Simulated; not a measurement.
The elements of this relaxed trial crystal are hidden behind letters.

```
lattice vectors (Å)
   2.7203    0.0000    0.0000
   0.0000    2.7203    0.0000
   0.0000    0.0000    3.6262
fractional positions
X 0.0000 0.0000 0.0000
Z 0.5000 0.5000 0.5000
```

Level of theory: DFT PBE, scalar-relativistic, plane waves, PAW. Plane waves to 420 eV, a 20×20×16 mesh through Γ for the 2-atom cell and 0.10 eV Gaussian smearing; collinear spin.

- Space group: P4/mmm (No. 123)
- Conventional cell: a = 2.720 Å, c = 3.626 Å
- Volume per atom: 13.42 Å³
- Density: 15.70 g/cm³
- Energy over the elements: −0.09 eV/atom
- Gap on the 20×20×16 mesh of the 2-atom cell: 0 eV (a metal)
- Net moment per atom: 0.54 μB

Energies are uncorrected and count from the elements' standard states at the same level.

Q: X is a d-block element of period 4 and Z is a d-block element of period 6. Which elements are they?

A: X = Ni, Z = Pt, so the formula is NiPt, here in the CuAu (L1_0) type. Density times volume gives a mean mass of 15.70 × 13.42/1.6605 = 126.9 u per atom, and this set has 126.9 u. Around Ni lie 8 Pt at 2.64 Å and 4 Ni at 2.72 Å; Pt is surrounded by 8 Ni at 2.64 Å and 4 Pt at 2.72 Å. Other sets within the hints have nearly the same mass, so mass alone doesn't settle it; this one was computed.

Spin–orbit coupling, which can matter for Pt, is left out. The magnetic state reached may not be the lowest. Symmetry constrained the relaxation, so the result can be a saddle point.

Wall times with 2 atoms in the input, where recorded: PBE single point, 4.2 s; PBE cell relaxation (2 runs), 15 s to 2.4 min each. They ran on one thread of Intel Xeon Gold 6455B (Sapphire Rapids). Launch command: `dft run input.yaml --threads 1 --pin off --max-ram 2560MiB --backend cpu --events-out ev --progress --plain --runs-dir out`. The times give a sense of scale, and aren't a controlled comparison. The hosts were shared, so the times are rough. The program was a development build.
